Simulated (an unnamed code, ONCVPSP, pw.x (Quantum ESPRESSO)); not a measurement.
**magnesium: does the ONCV potential hold in the solid?**

```json
{
  "Element": "magnesium",
  "Generator": "ONCVPSP 4.0.1.1 (patched build)",
  "Type": "optimised norm-conserving Vanderbilt (ONCV)",
  "Functional": "PBEsol",
  "Relativity": "scalar-relativistic",
  "Frozen core": "[Ne]",
  "Valence charge": "2",
  "Reference configuration": "3s1 (charge +1)",
  "Partial waves": "3s: rc 1.80 bohr, ncon 4, nbas 8, qcut 3 1/bohr, 2 projectors, debl 3.4 Ha; p scattering state at 0.04 Ha: rc 1.75 bohr, ncon 4, nbas 7, qcut 5.5 1/bohr, 1 projector; d scattering state at 0.3 Ha: rc 1.75 bohr, ncon 4, nbas 8, qcut 6.2 1/bohr, 2 projectors, debl 2.9 Ha",
  "Local potential": "polynomial inside 1.45 bohr (lpopt 2, dvloc0 -1.5 Ha)",
  "Core correction": "Teter function, fcfact 4.25, rcfact 1.35"
}
```

Crystal test: bcc Mg in pw.x 7.5, no spin, 13³ k-points, Fermi–Dirac smearing 0.01 Ry, cutoffs 50/200 Ry. The reference is all-electron LAPW (unnamed code) with the same functional, mesh and smearing; V0 and B0 come from Birch–Murnaghan fits to the pressures at five volumes. Errors are pseudo minus all-electron; Δ is the rms difference of the E(V) curves that follow from these fits, minima aligned, over ±6 % about the mean V0. Mesh and smearing are coarse, so the numbers serve the comparison and aren't converged zero-temperature values; the lattice is a test structure that the element need not adopt.

All-electron: a0 = 3.559 Å (V0 = 22.55 Å³/atom), B0 = 36.1 GPa.

Task: How far does the potential miss the all-electron equation of state?

Result: mean pressure error (GPa): -0.97; a0 (Å): 3.528; a0 error (%): -0.87; B0 error (%): +8.3; Δ (meV/atom): 4.7. This is a poor potential for the solid.

```tsv
V (Å³/atom)	P all-electron (GPa)	P pseudo (GPa)
21.324	2.25	1.23
21.885	1.14	0.14
22.446	0.16	-0.81
23.007	-0.70	-1.65
23.568	-1.46	-2.39
```

Task: At the middle volume, how do free energy and pressure move when the wave cutoff is lowered (ecutrho kept at four times it)?

Result:

| cutoff (Ry) | shift of F (meV/atom) | shift of P (GPa) |
| --- | --- | --- |
| 22 | +21.8 | -0.15 |
| 30 | +3.7 | -0.05 |
| 40 | +1.0 | +0.03 |

The run at the middle volume (84 k-points, 6 iterations) took about 5.3 s on one core of a shared host (Intel(R) Xeon(R) 6975P-C, 192 threads, 378 GiB, load 76).
